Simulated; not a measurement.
BaF₂ built on the fluorite prototype, relaxed with r2SCAN. Space group Fm-3m (No. 225), cubic; conventional cell a = 6.194 Å, 19.81 Å³ an atom. Ba is surrounded by 8 F at 2.68 Å; F is surrounded by 4 Ba at 2.68 Å.

The axes x, y and z are those of this cell:
```xyz
3
Lattice="0.0000 3.0972 3.0972 3.0972 0.0000 3.0972 3.0972 3.0972 0.0000" Properties=species:S:1:pos:R:3 pbc="T T T"
Ba    0.0000    0.0000    0.0000
F     1.5486    1.5486    1.5486
F     4.6457    4.6457    4.6457
```

Unstrained: The PBE gap is indirect, 6.840 eV (Γ–K (0.61 of the way from Γ) to Γ), below the direct gap of 6.940 eV at Γ. With r2SCAN the valence top lies at Γ–K (0.61 of the way from Γ) and the conduction bottom at Γ, 7.412 eV higher; the smallest vertical gap, at Γ, is 7.516 eV. HSE06 gives an indirect gap of 8.765 eV, from Γ–K (0.61 of the way from Γ) to Γ; the least direct gap is 8.876 eV at Γ. Meshes: PBE 8×8×8, r2SCAN 8×8×8, HSE06 6×6×6. Strains are changes of length per length, and xy shears are angles. After each strain the atoms were relaxed again with r2SCAN in this cell and within any symmetry left, so distortions that break it or need a larger cell weren't tested; points keep the names that they have in the unstrained zone. The values are computed, spin-unpolarised, and not measurements.

Q: One strain changed the r2SCAN stress by xx +0.95, yy +0.46, zz +0.46 GPa (compression positive) and the gap by +0.034 eV (PBE), +0.033 eV (r2SCAN), +0.037 eV (HSE06). Which kind of strain was it, and roughly how large?

A: Uniaxial -1.0 % along x, other directions held. The pattern of the stress gives the kind; the size needs the stiffness, so it is an estimate.

Q: Estimate what epitaxial -5.0 % in the plane normal to [111], free normal strain +4.82 % does to the gap.

A: PBE: the gap goes from 6.840 to 7.050 eV (+0.210 eV); the edges go from Γ–K (0.61) → Γ to Γ–K (0.64) → Γ. r2SCAN: the gap goes from 7.412 to 7.615 eV (+0.203 eV); the edges go from Γ–K (0.61) → Γ to Γ–K (0.64) → Γ. HSE06: the gap goes from 8.765 to 8.971 eV (+0.206 eV); the edges go from Γ–K (0.61) → Γ to Γ–K (0.64) → Γ. The r2SCAN energy rises by 34.3 meV an atom.

Q: Apply xy shear, engineering strain (angle) +5.0 %. How far does the gap move, against the unstrained cell?

A: PBE: the gap goes from 6.840 to 6.824 eV (-0.016 eV); the edges go from Γ–K (0.61) → Γ to Γ–K (0.58) → Γ. r2SCAN: the gap goes from 7.412 to 7.397 eV (-0.015 eV); the edges go from Γ–K (0.61) → Γ to Γ–K (0.58) → Γ. HSE06: the gap goes from 8.765 to 8.747 eV (-0.018 eV); the edges go from Γ–K (0.61) → Γ to Γ–K (0.58) → Γ. The r2SCAN energy rises by 4.1 meV an atom.

Q: One strain changed the r2SCAN stress by xx -1.15, yy -1.15, zz -1.15, xy -0.33, xz -0.33, yz -0.33 GPa (compression positive) and the gap by -0.092 eV (PBE), -0.087 eV (r2SCAN), -0.094 eV (HSE06). Which kind of strain was it, and roughly how large?

A: Uniaxial +2.0 % along [111], other directions held. The pattern of the stress gives the kind; the size needs the stiffness, so it is an estimate.

Q: Estimate what isotropic -4.0 % on every length does to the gap.

A: PBE: the gap goes from 6.840 to 7.375 eV (+0.535 eV); the edges go from Γ–K (0.61) → Γ to Γ–K (0.65) → Γ. r2SCAN: the gap goes from 7.412 to 7.920 eV (+0.508 eV); the edges go from Γ–K (0.61) → Γ to Γ–K (0.65) → Γ. HSE06: the gap goes from 8.765 to 9.304 eV (+0.539 eV); the edges go from Γ–K (0.61) → Γ to Γ–K (0.65) → Γ. The r2SCAN energy rises by 63.6 meV an atom.

Spin-orbit coupling is left out.

Where an edge lies off the special points, it is a point of the mesh or the k point where a search put PBE's edge or least direct gap, reused for the other functionals, whose own edges may lie a little apart.

The meshes of the hybrids are coarse, so their gaps aren't converged to the digits shown.

Wall-clock times with 3 atoms in the input: PBE single point (6 runs), 0.68 to 1.6 s each; r2SCAN single point (6 runs), 1.5 to 3.9 s each; HSE06 single point (6 runs), 33 to 52 s each. They ran on 4 threads of Arm Neoverse V2. Launch command: `dft run input.yaml --threads 4 --pin off --max-ram 4608MiB --backend cpu --events-out ev --progress --plain --runs-dir out`. This isn't a like-for-like benchmark. The hosts were shared with other jobs. The program was a development build.
